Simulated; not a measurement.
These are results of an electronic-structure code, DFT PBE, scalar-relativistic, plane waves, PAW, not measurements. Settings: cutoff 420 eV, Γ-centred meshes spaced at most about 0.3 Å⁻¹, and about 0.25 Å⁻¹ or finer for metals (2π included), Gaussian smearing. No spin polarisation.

Temperature and zero-point effects are left out.

Two forms of Sn3Ge2Te5 were relaxed alike.

A.

Space group R-3m:H (No. 166). a = 4.412 Å, b = 4.412 Å, c = 54.354 Å, α = 90.00°, β = 90.00°, γ = 120.00°
```csv
atom,site,symmetry,x,y,z
Sn,6c,3m,0.6667,0.3333,0.2369
Sn,3b,-3m,0.3333,0.6667,0.1667
Ge,6c,3m,0.0000,0.0000,0.3026
Te,6c,3m,0.3333,0.6667,0.2720
Te,6c,3m,0.0000,0.0000,0.2017
Te,3a,-3m,0.0000,0.0000,0.0000
```

B.

Space group R-3m:H (No. 166). a = 4.413 Å, b = 4.413 Å, c = 54.279 Å, α = 90.00°, β = 90.00°, γ = 120.00°
```json
{"atom": "Sn", "site": "3a", "symmetry": "-3m", "x": "0.0000", "y": "0.0000", "z": "0.0000"}
{"atom": "Sn", "site": "6c", "symmetry": "3m", "x": "0.3333", "y": "0.6667", "z": "0.8685"}
{"atom": "Ge", "site": "6c", "symmetry": "3m", "x": "0.6667", "y": "0.3333", "z": "0.9342"}
{"atom": "Te", "site": "6c", "symmetry": "3m", "x": "0.3333", "y": "0.6667", "z": "0.9647"}
{"atom": "Te", "site": "6c", "symmetry": "3m", "x": "0.0000", "y": "0.0000", "z": "0.9037"}
{"atom": "Te", "site": "3b", "symmetry": "-3m", "x": "0.6667", "y": "0.3333", "z": "0.8333"}
```

Question: Which placement of the atoms is lower in energy, and by how much?

Answer: They are level within the accuracy (2 meV/atom apart, with B the lower in these runs). The two share one framework of sites and differ in which element sits where. A has Sn and Ge ordered on rock salt sites, space group R-3m (No. 166), 30.5 Å³/atom and no gap on its mesh; B has Sn and Ge ordered on rock salt sites, space group R-3m (No. 166), 30.5 Å³/atom and a gap of 0.17 eV. Counting Ge or Te atoms around Sn (for each partner element, those within 1.25 times its shortest distance or 1.15 times the sum of covalent radii, where it is the nearest in units of that sum or under 1.3), A and B both have Sn 6. In A, Sn on a site of symmetry 3m has 6 Te at 3.18–3.19 Å; Ge has 6 Te at 3.04–3.05 Å; Te on a site of symmetry 3m is surrounded by 3 Ge at 3.04 Å and 3 Sn at 3.18 Å; 3 more sites not described. In B, Sn on a site of symmetry -3m has 6 Te at 3.19 Å; Ge is surrounded by 6 Te at 3.04 Å; around Te on a site of symmetry 3m lie 3 Ge at 3.04 Å and 3 Sn at 3.19 Å; 3 more sites not described. Both come from invented guesses.

For metals, differences of a few meV/atom aren't resolved. Spin–orbit coupling, which can matter for Te, is left out. Kohn–Sham gaps at this level usually fall short of measured ones. The missing spin–orbit coupling can work the other way here. Cells relaxed within their symmetry can be saddle points.
